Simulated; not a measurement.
Input

```yaml
crystal:
  lattice:
    - [4.5203796332, 0.0, 0.0]
    - [-2.2601898166, 3.9147635971, 0.0]
    - [0.0, 0.0, 5.0453124951]
  atoms:
    - { symbol: Se, position: [0.2189274285, 0.0, 0.3333333333] }
    - { symbol: Se, position: [1.0, 0.2189274285, 0.6666666667] }
    - { symbol: Se, position: [0.7810725715, 0.7810725715, 0.0] }
hamiltonian:
  xc: pbe
  pseudopotentials:
    kind: paw
    paw:
      Se: "pseudopotentials/Se.paw"
basis:
  ecutwfc: 420
  fft_grid_basis: typed
kpoints:
  mp_grid: { grid: [2, 2, 2], shift: [0, 0, 0] }
magnetization:
  spin_polarized: false
scf:
  occupations: { method: fermi_dirac, width: 0.05 }
  lower_state_search: "off"
output:
  stress: true
```

Terminal output

```
Engine: dft, x86_64-unknown-linux-gnu
Pseudopotentials: kind: paw
Pseudopotential: Se, paw, valence charge 16, recommended cutoff 420 eV (normal) 
Functional definition: PBE
  parameter kappa = 0.804
  parameter beta = 0.06672455060314922
  exchange = pbe_x(kappa = kappa, mu = beta*pi^2/3)
  correlation = pbe_c(beta = beta)
Crystal: 3 atoms, lattice volume = 89.283 Å³
Basis set: ecut = 420 eV, 1787 PW (Γ)
Bands: 28, of which v1, the nominal top of the filled ones, is band 24 counted from 1 (23 counted from 0)
Symmetry: 6 space group operations
Space group: P3121 (ITA 152), of the structure as read, at distance tolerance 4.5e-5 Å
k-points: 4 of 8
Non-local potential: Se, projectors of the file, l = 0: 2, l = 1: 2, l = 2: 3, l = 3: 1
PAW form: soft (Blöchl's): semilocal exchange-correlation on the pseudo side does not see the compensation charge
PAW one-centre angular grid: Se, 590 points (default); XC on 64 Gauss nodes
Initial density: superposition of atomic densities (neutral atoms: chi_scale 0, normalization atom), corrected by the library's trained network
Initial wavefunctions: pseudopotential atomic-orbital guess
Functional: x = pbe(κ = 0.804, μ = 0.2195149727645171), c = pbe(β = 0.06672455060314922)
SCF iter   1: F=—  HF=-16407.112505 eV  |F-HF|=—  |Δ(HF+E_count)|=         —  Δρ=2.44e-3  dr2=3.56e-3  ethr=1.77e-3  ⟨swp⟩=6.8  Hψ=485  notcnv=0
SCF iter   2: F=—  HF=-16407.112765 eV  |F-HF|=—  |Δ(HF+E_count)|=   2.60e-4  Δρ=1.33e-3  dr2=1.00e-3  ethr=7.41e-6  ⟨swp⟩=2.0  Hψ=236  notcnv=0
SCF iter   3: F=—  HF=-16407.113224 eV  |F-HF|=—  |Δ(HF+E_count)|=   4.59e-4  Δρ=2.58e-4  dr2=4.66e-5  ethr=2.08e-6  ⟨swp⟩=2.2  Hψ=200  notcnv=0
SCF iter   4: F=—  HF=-16407.113213 eV  |F-HF|=—  |Δ(HF+E_count)|=   1.08e-5  Δρ=9.72e-5  dr2=5.91e-6  ethr=9.70e-8  ⟨swp⟩=2.0  Hψ=208  notcnv=0
SCF iter   5: F=—  HF=-16407.113227 eV  |F-HF|=—  |Δ(HF+E_count)|=   1.34e-5  Δρ=2.55e-5  dr2=5.68e-7  ethr=1.23e-8  ⟨swp⟩=2.0  Hψ=208  notcnv=0
SCF iter   6: F=-16407.113228 eV  HF=-16407.113228 eV  |F-HF|=5.54e-8  |Δ(HF+E_count)|=   1.11e-6  Δρ=5.83e-6  dr2=3.40e-8  ethr=2.08e-10  ⟨swp⟩=5.0  Hψ=464  notcnv=0
SCF 1 converged in 6 iterations: F = -16407.113228 eV  dr2 = 3.40e-8
SCF converged after 6 iterations
Free energy (F): -16407.113228 eV
Harris-Foulkes:  -16407.113228 eV  (|F-HF|=5.54e-8)
Internal energy: -16407.113227 eV  (E = F + TS)
E sigma→0 (E₀):  -16407.113227 eV
Entropy (-TS):   -0.000001 eV (-0.000 meV/atom)
Fermi energy:    6.379904 eV
--- Per-component energies (eV) ---
  E_band       = -1273.802610
  E_kinetic    = 350.413544
  E_local      = -8055.697002  (includes V_loc(G=0)·N_el)
  E_nonlocal   = -1783.306174
  E_hartree    = 3926.653409
  E_xc         = -310.067615
  E_vxc        = -290.952072  (∫ρ·V_xc dr)
  E_paw        = -5736.072764  (= ΣΔE_a)
  E_vpaw       = 652.424248  (= ΣTr[D̂ρ^β])
  E_aug_tail   = -0.001784  (compensation charges beyond the density's cutoff)
  E_ewald      = -4799.034841
  E_smearing   = -0.000001  (= −TS)
  E_closure    = 0.000000  (closes the sum)
  Σ components = -16407.113228   (vs F -16407.113228, Δ=0.00e0)
--- Stress (GPa, compression-positive) ---
        0.683328      -0.000000       0.000000
       -0.000000       0.683328      -0.000000
        0.000000      -0.000000      -0.988165
  P = ⅓ Tr σ = 0.1262 GPa (1.262 kbar)
```

Launched by

```sh
dft run input.yaml --threads 1 --pin off --max-ram 3584MiB --backend cpu --events-out ev --progress --plain --runs-dir out
```

On 1 thread of Intel(R) Xeon(R) Platinum 8259CL CPU @ 2.50GHz (Skylake/Cascade Lake) (shared host) this took about 1.4 s of wall time and 1.4 s of CPU time.
